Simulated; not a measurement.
# NiH (Fm-3m): single point from a Python script

What energy and properties does NiH (Fm-3m) have at the given structure? A script is to give a single point; the system is NiH (Fm-3m).

Computed with an electronic-structure code through its Python package. Level of theory: DFT PBEsol, plane waves, PAW.

**1. The structure**

The structure is cubic, space group Fm-3m (No. 225). The conventional cell has a = 3.677 Å, b = 3.677 Å, c = 3.677 Å, α = 90.00°, β = 90.00°, γ = 90.00°. Ni (site symmetry m-3m) has 6 H at 1.84 Å as nearest neighbours. H (site symmetry m-3m) is surrounded by 6 Ni at 1.84 Å.

The script holds or builds the structure itself.

**2. Script**

Contents of nih.py:

```python
"""Self-consistent field of NiH at the given structure."""

import warnings

import dft as az
import matplotlib.pyplot as plt
import numpy as np

warnings.simplefilter("ignore", az.DeckWarning)

cell = (
    az.Lattice.from_parameters(2.600274, 2.600274, 2.600274, alpha=60.0, beta=60.0, gamma=60.0)
    .atom("Ni", (0.0, 0.0, 0.0))
    .atom("H", (0.5, 0.5, 0.5))
    .moments(Ni=1.5)
)

# settings of the run
base = (
    cell.calculation()
    .occupations("Fermi-Dirac", width=0.15)
    .spin("collinear")
    .functional("pbesol")
    .basis(510)
    .kpoints(spacing=0.32)
    .pseudopotentials("paw")
    .compute(stress=True, density_of_states={"method": "smearing", "broadening_width": 0.3, "nscf_kmesh_spacing": 0.16}, band_table=True)
)
result = base.run()
summary = result.report

print("%-22s %14.5f eV" % ("F = E - TS", summary["free_energy_ev"]))
print("%-22s %14.5f eV" % ("E", summary["internal_energy_ev"]))
print("%-22s %14.5f eV" % ("Harris-Foulkes", summary["harris_foulkes_ev"]))
print("%-22s %14.5f eV" % ("Fermi level", summary["fermi_energy_ev"]))

# principal values and the von Mises stress of the deviator
principal = np.linalg.eigvalsh(np.array(summary["stress_gpa"]))
mises = np.sqrt(0.5 * sum((principal[i] - principal[i - 1]) ** 2 for i in range(3)))
print("principal stresses (GPa, compression positive):", np.round(principal, 3))
print(f"mean {principal.mean():.3f} GPa, von Mises {mises:.3f} GPa, PV = {principal.mean() * summary['setup']['cell_volume_ang3'] / 160.21766:.4f} eV")

dos = result.density_of_states()
energy = np.asarray(dos.energies_ev) - dos.fermi_ev
top = min(levels[-1] for levels in summary["eigenvalues_ev"]) - dos.fermi_ev  # the computed bands end here
fig, ax = plt.subplots(figsize=(5, 3.2))
for spin, channel in enumerate(dos.channels):
    ax.plot(energy, (-1) ** spin * np.asarray(channel.g_bin_mean_per_ev), lw=1)
ax.axvline(0, color="k", ls=":")
ax.set(xlim=(-8, min(4, top)), xlabel="E - E_F (eV)", ylabel="states/eV", title="NiH")
fig.tight_layout()
fig.savefig("dos.png", dpi=100)
print("states below E_F:", round(float(np.interp(0.0, energy, dos.spin_summed_integrated)), 3))

used = summary["setup"]
print("cutoffs (eV):", used["ecut_ev"], used["ecutrho_ev"], " FFT grid:", used["fft_dense"])
print("cell volume {:.3f} A^3, {} symmetry operations".format(used["cell_volume_ang3"], used["n_sym_ops"]))
```

**3. Launch**

Started as:

```bash
python nih.py
```

Log:

```text
RunWarning: the starting moments were not kept: the SCF closed with an absolute magnetisation of 6.5e-7 μB, where they sum to 1.5 μB in size (1 site). That is at most 0.1 of that sum. Measured as dr2_m measures the in/out step, that magnetisation stands 5.0e-13 eV from none, at or under the dr2_threshold of 1.0e-7 eV: it is no larger than a step whose dr2_m would equal this threshold. The system may hold no moment; this SCF shows only that its start led to no more than that. To try another start: raise the starting moments (crystal.atoms[].spin, magnetization.per_species, magnetization.initial_magnetization, or on a non-collinear deck that types none of these the spinor_matrix: blocks that [...]
F = E - TS                -5820.89145 eV
E                         -5820.81607 eV
Harris-Foulkes            -5820.89145 eV
Fermi level                  17.35589 eV
principal stresses (GPa, compression positive): [-0.6 -0.6 -0.6]
mean -0.600 GPa, von Mises 0.000 GPa, PV = -0.0465 eV
states below E_F: 19.03
cutoffs (eV): 510.0 2040.0  FFT grid: [20, 20, 20]
cell volume 12.432 A^3, 48 symmetry operations
```

(Warnings from the package without file and line, shortened.)

Run time: 7.9 s. Hardware: 1 thread of Intel Xeon Platinum 8488C (Sapphire Rapids), shared host; peak memory 0.42 GiB.

Lines on the test bed's own set-up are left out of the output.

**4. What the engine kept of the run**

From the engine's report, whether the script printed it or not:

```tsv
item	value
SCF cycles in all	11
k-points solved	47
plane waves	331
bands	15
valence electrons	19
free energy (eV)	-5820.89145
Fermi level (eV)	17.356
pressure (GPa; positive when compressed)	-0.60
```

**5. The command-line twin**

Run from a file, the same calculation prints its log.

Contents of input.yaml:

```yaml
crystal:
  lattice: { a: 2.600274, b: 2.600274, c: 2.600274, alpha: 60.0, beta: 60.0, gamma: 60.0 }
  atoms:
    - { symbol: Ni, position: [0.0, 0.0, 0.0] }
    - { symbol: H, position: [0.5, 0.5, 0.5] }
basis:
  ecutwfc: 510.0
kpoints:
  mp_grid: { kspacing: 0.32 }
hamiltonian:
  xc: pbesol
  pseudopotentials: { kind: paw }
magnetization:
  spin_polarized: true
  per_species: { Ni: 1.5 }
scf:
  occupations: { method: fermi_dirac, width: 0.15 }
output:
  dos:
    method: { smearing: { sigma: 0.3 } }
    nscf_kmesh: { kspacing: 0.16 }
  stress: true
  eigenvalues: true
```

Started as:

```bash
dft run input.yaml --threads 1 --pin off --max-ram 3072MiB --backend cpu --events-out ev --progress --plain --runs-dir out
```

Log:

```text
Warning: RAYON_NUM_THREADS=1 ignored (pool sized by the plan → 1); use --threads N
Engine: dft, x86_64-unknown-linux-gnu
Pseudopotentials: kind: paw
Pseudopotential: Ni, paw, valence charge 18, recommended cutoff 420 eV (normal), Ni.paw
Pseudopotential: H, paw, valence charge 1, recommended cutoff 420 eV (normal), H.paw
Functional definition: PBEsol
  exchange = pbesol_x
  correlation = pbesol_c
Crystal: 2 atoms, lattice volume = 12.432 Å³
Basis set: ecut = 510 eV, 331 PW (Γ)
Bands: 15, of which v1, the nominal top of the filled ones, is band 10 counted from 1 (9 counted from 0)
Symmetry: 48 space group operations
Space group: Fm-3m (ITA 225), of the structure as read, at distance tolerance 2.3e-5 Å
Magnetic group: BNS 225.116 (UNI 1618), of the structure as read, at distance tolerance 2.3e-5 Å
k-points: 47 of 1000
Non-local potential: Ni, projectors of the file, l = 0: 3, l = 1: 2, l = 2: 3, l = 3: 1
Non-local potential: H, projectors of the file, l = 0: 2, l = 1: 1
PAW form: soft (Blöchl's): semilocal exchange-correlation on the pseudo side does not see the compensation charge
PAW frozen core: Ni, regenerated for the run's functional, and the local potential with it (the file was generated under x = pbe(κ = 0.804, μ = 0.2195149727645171), c = pbe(β = 0.06672455060314922))
PAW one-centre angular grid: Ni, 590 points (default); XC on 64 Gauss nodes
PAW one-centre angular grid: H, 110 points (default); XC on 64 Gauss nodes
Initial density: superposition of atomic densities (chi_scale 0.1, normalization cell)
Starting moments: Σ|m| = 1.5 μB on 1 of 2 sites
Initial wavefunctions: pseudopotential atomic-orbital guess
Functional: x = pbesol(κ = 0.804, μ = 0.12345679012345678), c = pbesol(β = 0.046)
SCF iter   1: F=—  HF=-5819.577066 eV  |F-HF|=—  |Δ(HF+E_count)|=         —  Δρ=1.81e-1 (↑1.81e-1 ↓9.19e-2)  dr2=8.89e-1  dr2_m=2.07e0  M=0.410 μB ∫|m|=0.454 μB  β_m=0.30  ethr=3.10e-3  ⟨swp⟩=5.1  Hψ=6995  notcnv=0
Mixer restart at iter 1: flushing history
preconditioner: auto → none  [metal: Δε(μ)=0.076 eV  Ē_g=15.674 eV  σ=0.150 eV  W_gap=0.13  n_scr=0 (ndim 8)  ℏωp=34.9 eV  f_vac=0.000  D(μ)=1.50/eV (n_scr^D=14)]
SCF iter   2: F=—  HF=-5819.484323 eV  |F-HF|=—  |Δ(HF+E_count)|=   9.27e-2  Δρ=1.63e-1 (↑7.81e-2 ↓1.63e-1)  dr2=5.22e-1  dr2_m=1.62e0  M=0.255 μB ∫|m|=0.285 μB  β_m=0.45  ethr=3.10e-3  ⟨swp⟩=2.8  Hψ=3038  notcnv=0  defer=48
SCF iter   3: F=—  HF=-5820.420831 eV  |F-HF|=—  |Δ(HF+E_count)|=   9.37e-1  Δρ=9.74e-2 (↑9.74e-2 ↓6.57e-2)  dr2=7.97e-2  dr2_m=7.54e-1  M=0.176 μB ∫|m|=0.201 μB  β_m=0.40  ethr=2.75e-3  ⟨swp⟩=3.0  Hψ=3083  notcnv=0  defer=57
SCF iter   4: F=—  HF=-5820.831917 eV  |F-HF|=—  |Δ(HF+E_count)|=   4.11e-1  Δρ=3.17e-2 (↑2.49e-2 ↓3.17e-2)  dr2=4.93e-3  dr2_m=9.10e-2  M=0.042 μB ∫|m|=0.052 μB  β_m=0.61  ethr=4.20e-4  ⟨swp⟩=2.0  Hψ=2431  notcnv=0  defer=57
SCF iter   5: F=—  HF=-5820.891429 eV  |F-HF|=—  |Δ(HF+E_count)|=   5.95e-2  Δρ=1.79e-3 (↑1.20e-3 ↓1.79e-3)  dr2=7.74e-5  dr2_m=2.19e-4  M=-0.001 μB ∫|m|=0.002 μB  β_m=0.76  ethr=2.59e-5  ⟨swp⟩=2.1  Hψ=2375  notcnv=0  defer=55
SCF iter   6: F=—  HF=-5820.891436 eV  |F-HF|=—  |Δ(HF+E_count)|=   6.74e-6  Δρ=6.56e-4 (↑4.05e-4 ↓6.56e-4)  dr2=9.26e-6  dr2_m=3.09e-5  M=0.001 μB ∫|m|=0.002 μB  β_m=0.88  ethr=4.07e-7  ⟨swp⟩=2.3  Hψ=2426  notcnv=0  defer=56
SCF iter   7: F=—  HF=-5820.891448 eV  |F-HF|=—  |Δ(HF+E_count)|=   1.18e-5  Δρ=2.29e-4 (↑2.29e-4 ↓7.11e-5)  dr2=2.41e-6  dr2_m=2.34e-6  M=0.000 μB ∫|m|=0.001 μB  β_m=0.92  ethr=4.87e-8  ⟨swp⟩=2.2  Hψ=2082  notcnv=0  defer=56
SCF iter   8: F=—  HF=-5820.891448 eV  |F-HF|=—  |Δ(HF+E_count)|=   4.88e-7  Δρ=8.90e-5 (↑6.63e-5 ↓8.90e-5)  dr2=1.84e-6  dr2_m=2.19e-8  M=-0.000 μB ∫|m|=0.000 μB  β_m=0.96  ethr=1.27e-8  ⟨swp⟩=1.2  Hψ=1492  notcnv=0  defer=56
SCF iter   9: F=—  HF=-5820.891447 eV  |F-HF|=—  |Δ(HF+E_count)|=   2.86e-7  Δρ=3.30e-5 (↑9.63e-6 ↓3.30e-5)  dr2=4.62e-8  dr2_m=4.99e-8  M=-0.000 μB ∫|m|=0.000 μB  β_m=0.91  ethr=9.68e-9  ⟨swp⟩=1.5  Hψ=1586  notcnv=0  defer=56
SCF iter  10: F=—  HF=-5820.891447 eV  |F-HF|=—  |Δ(HF+E_count)|=   1.06e-8  Δρ=3.19e-6 (↑3.19e-6 ↓8.45e-7)  dr2=1.17e-9  dr2_m=1.73e-10  M=-0.000 μB ∫|m|=0.000 μB  β_m=0.95  ethr=2.43e-10  ⟨swp⟩=2.1  Hψ=1820  notcnv=0  defer=56
SCF iter  11: F=-5820.891447 eV  HF=-5820.891447 eV  |F-HF|=4.09e-11  |Δ(HF+E_count)|=  2.55e-11  Δρ=4.58e-7 (↑4.58e-7 ↓3.47e-7)  dr2=4.79e-11  dr2_m=7.78e-13  M=-0.000 μB ∫|m|=0.000 μB  ethr=6.14e-12  ⟨swp⟩=4.7  Hψ=4904  notcnv=0
SCF 1 converged in 11 iterations: F = -5820.891447 eV  dr2 = 4.79e-11
WARN: the starting moments were not kept: the SCF closed with an absolute magnetisation of 6.5e-7 μB, where they sum to 1.5 μB in size (1 site). That is at most 0.1 of that sum. Measured as dr2_m measures the in/out step, that magnetisation stands 5.0e-13 eV from none, at or under the dr2_threshold of 1.0e-7 eV: it is no larger than a step whose dr2_m would equal this threshold. The system may hold no moment; this SCF shows only that its start led to no more than that. To try another start: raise the starting moments (crystal.atoms[].spin, magnetization.per_species, magnetization.initial_magnetization, or on a non-collinear deck that types none of these the spinor_matrix: blocks that start its atoms; where the total moment is fixed, keep their sum and leave initial_magnetization as it is; typed ones take the place of any that the run laid by itself, positive ones on a crystal's lanthanoids without a Hubbard term where scf.initial_density.shell_occupations: [] is typed) or, if the notice of its spin-set hold's release reads "site moments contracting" or "site moments show no strong build", lengthen the hold (scf.mixing.spin_hold: { on: { confirm: 4 } }). Each may lead to a state that holds a moment. A second SCF, from the converged charge density, with the starting moments and any scf.initial_density.shell_occupations laid on it anew, would have followed, and was not run: the deck does not ask for one (magnetization.retry_lost_moments is false, the default). To let it run, set magnetization.retry_lost_moments: true and run the deck again, where that key's refused combinations let it; where memory then withholds it, that run's warning says so.
NSCF: frozen V_eff on 220 k-points
SCF converged after 11 iterations
Magnetization: -0.0000 μB (9.5000 up, 9.5000 down)
Absolute magnetization: 0.0000 μB (∫|ρ↑−ρ↓|, with the PAW one-centre terms)
Spin contamination: 0.0000 ħ² per cell (⟨S²⟩ above its minimum at these occupations)
Per-site moments (μB) at R_I (Å): [(-4.1334123909496654e-7, 0.7584519435665159), (1.2589209283893843e-7, 0.7584519435665159)]
Free energy (F): -5820.891447 eV
Harris-Foulkes:  -5820.891447 eV  (|F-HF|=4.09e-11)
Internal energy: -5820.816071 eV  (E = F + TS)
E sigma→0 (E₀):  -5820.853759 eV
Entropy (-TS):   -0.075376 eV (-37.688 meV/atom)
Fermi energy:    17.355892 eV
--- Per-component energies (eV) ---
  E_band       = -290.796137
  E_kinetic    = 299.067823
  E_local      = -3571.494794  (includes V_loc(G=0)·N_el)
  E_nonlocal   = 643.333677
  E_hartree    = 1496.298396
  E_xc         = -94.012539
  E_vxc        = -121.794585  (∫ρ·V_xc dr)
  E_paw        = -1599.988163  (= ΣΔE_a)
  E_vpaw       = -532.504496  (= ΣTr[D̂ρ^β])
  E_aug_tail   = -0.000016  (compensation charges beyond the density's cutoff)
  E_ewald      = -2994.217743
  E_core_change = 0.197289  (= ΣΔE_core)
  E_smearing   = -0.075376  (= −TS)
  E_closure    = -0.000000  (closes the sum)
  Σ components = -5820.891447   (vs F -5820.891447, Δ=0.00e0)
--- Stress (GPa, compression-positive) ---
       -0.599649       0.000000       0.000000
        0.000000      -0.599649      -0.000000
        0.000000       0.000000      -0.599649
  P = ⅓ Tr σ = -0.5996 GPa (-5.996 kbar)
--- Band table (eV; the first three rows and the last of 94) ---
  k-point 0 ↑: bands = ["-85.5307", "-46.0182", "-46.0182", "-46.0182", "4.6902", "15.1688", "15.1688", "15.1688", "16.0373", "16.0373", "32.3128", "38.3570", "38.5143", "38.5143", "38.5143"]
  k-point 1 ↑: bands = ["-85.5288", "-46.0324", "-46.0202", "-46.0202", "5.0226", "15.0578", "15.2402", "15.2402", "15.9967", "15.9967", "30.6614", "36.5321", "38.2561", "38.2561", "39.5538"]
  k-point 2 ↑: bands = ["-85.5238", "-46.0694", "-46.0254", "-46.0254", "5.9926", "14.7350", "15.3076", "15.3076", "16.0250", "16.0250", "27.4453", "34.0226", "37.8386", "37.8386", "41.7496"]
  k-point 46 ↓: bands = ["-85.5045", "-46.1272", "-46.1017", "-46.0744", "10.2136", "13.9950", "14.6986", "15.9084", "17.0044", "20.5944", "21.4052", "23.9462", "25.2573", "39.0721", "40.6806"]
```

Wall time 5.3 s (1 thread of Intel Xeon Platinum 8488C (Sapphire Rapids), shared host); peak memory 0.32 GiB.

Script and command line differ by 0.000 meV in the energy.

**6. Outcome**

```
              quantity                               value
           free energy  -5820.8914 eV (-2910.4457 eV/atom)
       gap on the mesh                                none
              pressure                           -0.60 GPa
moment, net / absolute             0.00 / 0.00 μB per cell
```

What this shows: Filled and empty levels meet on the mesh: no gap at this level. The pressure of -0.6 GPa means that the cell would shrink if relaxed at this level. The starting moments died away: the state reached is non-magnetic. Caveats:
- The SCF didn't keep the moments it started from (some shrank, vanished or turned); what is printed is the state reached.
- The count of states below the Fermi level is interpolated on the energy grid.
- The mesh is modest for a metal, so energies can be off by several to tens of meV an atom and pressures by half a GPa or more; differences at equal mesh fare better.
- An absolute Fermi energy rests on an arbitrary zero of the periodic potential and has no direct meaning.
- The smearing is wide enough that free energy and stress hold a thermal part of the electrons.
- The structure comes from a database of computed cells and needn't be a stable or known phase.
- The density of states is complete only as far up as bands were computed. The starting moments were not kept in at least one run, so it stands on a weaker or other magnetic state than the one typed.
